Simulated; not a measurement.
## Equation of state of rhenium, omega (AlB2-type)

Theory: DFT, PBE, plane waves (420 eV) with PAW, scalar-relativistic.

The cell is scaled uniformly from the relaxed one, with fractional coordinates and shape fixed. Energies are extrapolated to zero smearing, pressures are those at the given smearing. Magnetic state: spin not included.

```
V (Å³/atom)  E − E₀ (meV/atom)  P (GPa)
     13.376              296.6    58.79
     13.984              121.3    34.82
     14.592               27.7    15.54
     15.200               -0.1     0.02
     15.808               25.1   -12.46
     16.416               92.8   -22.47
     17.024              194.5   -30.46
```

Fit a third-order Birch-Murnaghan equation.

V₀ = 15.19 Å³/atom, B₀ = 347 GPa, B₀′ = 4.4.

Cost: 7 timed runs behind this (PBE equation of state; inputs of 3 atoms) needed 4.3 to 7.8 s of wall time each (median 5.8 s), on one thread (processor not recorded). The program was a development build.
